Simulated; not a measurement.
From the elastic tensor of CdS₂ to moduli and sound speeds

Level of theory: DFT PBE, scalar-relativistic, plane waves, PAW. Cutoff 420 eV, 4×4×4 k-points (Γ-centred), fixed occupations. No spin polarisation.

Space group Pa-3 (No. 205), cubic, a = 6.403 Å. Around Cd lie 6 S at 2.73 Å; S is surrounded by 1 S at 2.09 Å and 3 Cd at 2.73 Å.

The structure comes from a proposed guess, relaxed at this level; another structure or a mixture of phases may lie lower.

Relaxed-ion constants (GPa, on the Cartesian axes of the calculation):
```
80.4 45.2 45.2  0.0  0.0  0.0
45.2 80.4 45.2  0.0  0.0  0.0
45.2 45.2 80.4  0.0  0.0  0.0
 0.0  0.0  0.0 24.8  0.0  0.0
 0.0  0.0  0.0  0.0 24.8  0.0
 0.0  0.0  0.0  0.0  0.0 24.8
```

Density 4.467 g/cm³; 12 atoms in 262.47 Å³.

With S = C⁻¹: B_V = (C11+C22+C33+2(C12+C13+C23))/9, G_V = (C11+C22+C33−C12−C13−C23+3(C44+C55+C66))/15, 1/B_R = S11+S22+S33+2(S12+S13+S23), 15/G_R = 4(S11+S22+S33−S12−S13−S23)+3(S44+S55+S66); Hill is their mean. Then v_l = √((B+4G/3)/ρ), v_t = √(G/ρ), v_m = [(2/v_t³+1/v_l³)/3]^(−1/3) and Θ = (ħ/k_B)·v_m·(6π²n/V)^(1/3) for n atoms in the volume V; E = 9BG/(3B+G), ν = (3B−2G)/(2(3B+G)) and A^U = 5G_V/G_R + B_V/B_R − 6.

| Quantity | Value |
| --- | --- |
| Bulk modulus, Voigt / Reuss / Hill | 57.0 / 57.0 / 57.0 GPa |
| Shear modulus, Voigt / Reuss / Hill | 21.9 / 21.3 / 21.6 GPa |
| Young's modulus | 58 GPa |
| Poisson ratio | 0.332 |
| Pugh ratio B/G | 2.64 (over 1.75, the rule of thumb for ductile) |
| Universal anisotropy index | 0.14 |
| Longitudinal and transverse sound speeds | 4382 and 2200 m/s |
| Debye temperature from the mean sound speed | 263 K |

Timing: the PBE elastic-constant run behind this (12 atoms in its input) took 15 min (wall time) on one thread of Intel Xeon at 2.5 GHz (Skylake/Cascade Lake), with a peak memory of 0.82 GiB. The command was `dft run input.yaml --threads 1 --pin off --max-ram 2560MiB --backend cpu --events-out ev --progress --plain --runs-dir out`. The host was shared with other jobs. The program was a development build.
